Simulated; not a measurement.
# YbSn: the cost of one run

Program: an electronic-structure code. Level of theory: DFT PBEsol, scalar-relativistic, plane waves, PAW. These are calculated values, not measurements.

1 further run of the same task is left out (set aside as unsound or not needed).

## 1. The starting structure

The structure is tetragonal, space group P4/mmm (No. 123). Conventional cell: a = 3.399 Å, b = 3.399 Å, c = 4.399 Å, α = 90.00°, β = 90.00°, γ = 90.00°. Yb (site symmetry 4/mmm) has 8 Sn at 3.26 Å and 4 Yb at 3.40 Å as nearest neighbours. Sn (site symmetry 4/mmm) is surrounded by 8 Yb at 3.26 Å and 4 Sn at 3.40 Å.

Structure file:

```cif
data_structure
_symmetry_space_group_name_H-M 'P4/mmm'
_symmetry_Int_Tables_number 123
_cell_length_a 3.3988
_cell_length_b 3.3988
_cell_length_c 4.3990
_cell_angle_alpha 90.000
_cell_angle_beta 90.000
_cell_angle_gamma 90.000
_cell_volume 50.82
loop_
_atom_site_label
_atom_site_type_symbol
_atom_site_symmetry_multiplicity
_atom_site_Wyckoff_symbol
_atom_site_fract_x
_atom_site_fract_y
_atom_site_fract_z
_atom_site_occupancy
Yb1 Yb 1 a 0.00000 0.00000 0.00000 1
Sn1 Sn 1 d 0.50000 0.50000 0.50000 1
```

It is the result of an earlier relaxation at this level (volume 25.41 Å³/atom; gap on the mesh: none (metal)).

## 2. What is varied

The energy is mapped over two normal modes frozen in (zone-centre modes of the cell shown).

- amplitude of mode 4 (101 cm⁻¹), largest displacement: 9 values from −0.201 to 0.201 Å
- amplitude of mode 6 (133 cm⁻¹), largest displacement: 9 values from −0.096 to 0.096 Å

Nothing else is relaxed (the cell and all other modes fixed). Energies count from the relaxed high-symmetry cell. Points are written as (first, second).

The modes come from a phonon run on the reference cell, made beforehand.

The patterns, per unit of each coordinate (Å):

| atom | x1 | y1 | z1 | x2 | y2 | z2 |
| --- | --- | --- | --- | --- | --- | --- |
| Yb1 | -0.686 | 0.000 | 0.000 | 0.000 | 0.000 | -0.686 |
| Sn2 | 1.000 | 0.000 | 0.000 | 0.000 | 0.000 | 1.000 |

## 3. The run at (−0.201 Å, −0.024 Å)

input.yaml

```yaml
crystal:
  lattice:
    - [3.3987954699, 0.0, 0.0]
    - [0.0, 3.3987954699, 0.0]
    - [0.0, 0.0, 4.3989803339]
  atoms:
    - { symbol: Yb, position: [0.0405684097, 0.0, 0.0037426238] }
    - { symbol: Sn, position: [0.4408614017, 0.5, 0.4945441902] }
basis:
  ecutwfc: 420
kpoints:
  mp_grid: { grid: [14, 14, 10] }
hamiltonian:
  xc: pbesol
scf:
  occupations: { method: gaussian, width: 0.15 }
output:
  forces: true
  stress: true
  eigenvalues: true
```

Launch:

```bash
dft run input.yaml --threads 2 --pin off --max-ram 5120MiB --backend cpu --events-out ev --progress --plain --runs-dir out
```

Q: Estimate wall time and peak memory on 2 threads of Intel Xeon at 2.60GHz (Ice Lake), shared host.

About 29 s, with a peak of 0.89 GiB.
